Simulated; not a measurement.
# Strain and the gap of LaGaO₃ (cubic perovskite)

LaGaO₃ (cubic perovskite), relaxed with r2SCAN. Space group Pm-3m (No. 221), cubic; a = 3.878 Å in the conventional setting, 11.67 Å³ an atom. La is surrounded by 12 O at 2.74 Å; Ga is surrounded by 6 O at 1.94 Å; O is surrounded by 2 Ga at 1.94 Å and 4 La at 2.74 Å.

The axes x, y and z are those of this cell:
```xyz
5
Lattice="3.8782 0.0000 0.0000 0.0000 3.8782 0.0000 0.0000 0.0000 3.8782" Properties=species:S:1:pos:R:3 pbc="T T T"
La    0.0000    0.0000    0.0000
Ga    1.9391    1.9391    1.9391
O     1.9391    1.9391    0.0000
O     1.9391    0.0000    1.9391
O     0.0000    1.9391    1.9391
```

Unstrained: The PBE gap is indirect, 3.424 eV (R to Γ), below the direct gap of 3.656 eV at Γ. r2SCAN gives an indirect gap of 3.893 eV, from R to Γ; the least direct gap is 4.129 eV at Γ. The HSE06 gap is indirect, 4.728 eV (R to Γ), below the direct gap of 4.993 eV at Γ. Meshes: PBE 6×6×6, r2SCAN 6×6×6, HSE06 4×4×4. Strains are changes of length per length. After each strain the atoms were relaxed again with r2SCAN within the symmetry that the strain leaves, so tilts or polar shifts that break it weren't tested; points keep the names that they have in the unstrained zone. The cell comes from a prototype generator: it can be a known phase or a hypothetical one. Spin polarisation is off.

Changes of the least gap in eV (an overlap counts as a negative gap):

| strain | volume change (%) | space group | PBE | r2SCAN | HSE06 | energy rise, r2SCAN (meV/atom) |
| --- | --- | --- | --- | --- | --- | --- |
| epitaxial +1.5 % in the xy plane, free normal strain -1.08 % | +1.9 | P4/mmm | -0.254 | -0.266 | -0.269 | 5.8 |
| uniaxial -2.0 % along x | -2.0 | P4/mmm | -0.171 | -0.171 | -0.141 | 5.3 |
| uniaxial -4.0 % along z | -4.0 | P4/mmm | -0.386 | -0.388 | -0.337 | 22.6 |
| epitaxial -5.0 % in the xy plane, free normal strain +4.23 % | -5.9 | P4/mmm | -0.999 | -1.008 | -0.995 | 81.4 |

Epitaxial +1.5 % in the xy plane, free normal strain -1.08 %. HSE06: the gap goes from 4.728 to 4.459 eV (-0.269 eV). Stress change with r2SCAN, compression positive: xx -5.22, yy -5.22, zz -0.04 GPa.

Uniaxial -2.0 % along x, other directions held. HSE06: the gap goes from 4.728 to 4.587 eV (-0.141 eV). Stress change with r2SCAN, compression positive: xx +7.51, yy +2.74, zz +2.74 GPa.

Uniaxial -4.0 % along z, other directions held. HSE06: the gap goes from 4.728 to 4.391 eV (-0.337 eV). Stress change with r2SCAN, compression positive: xx +5.82, yy +5.82, zz +16.49 GPa.

Epitaxial -5.0 % in the xy plane, free normal strain +4.23 %. HSE06: the gap goes from 4.728 to 3.733 eV (-0.995 eV). Stress change with r2SCAN, compression positive: xx +24.67, yy +24.67, zz -0.02 GPa.

Spin-orbit coupling is left out.

The meshes of the hybrids are coarse, so their gaps aren't converged to the digits shown.

Wall time of the runs with 5 atoms in the input: PBE single point (5 runs), 6.1 to 8.4 s each; r2SCAN single point (5 runs), 12 to 18 s each; HSE06 single point (5 runs), 2.2 to 3.6 min each. They ran on 2 threads (processor not recorded). Launch command: `dft run input.yaml --threads 2 --pin off --max-ram 2211MiB --backend cpu --events-out ev --progress --plain --runs-dir out`. Each time covers all that its run computed. The program was a development build.
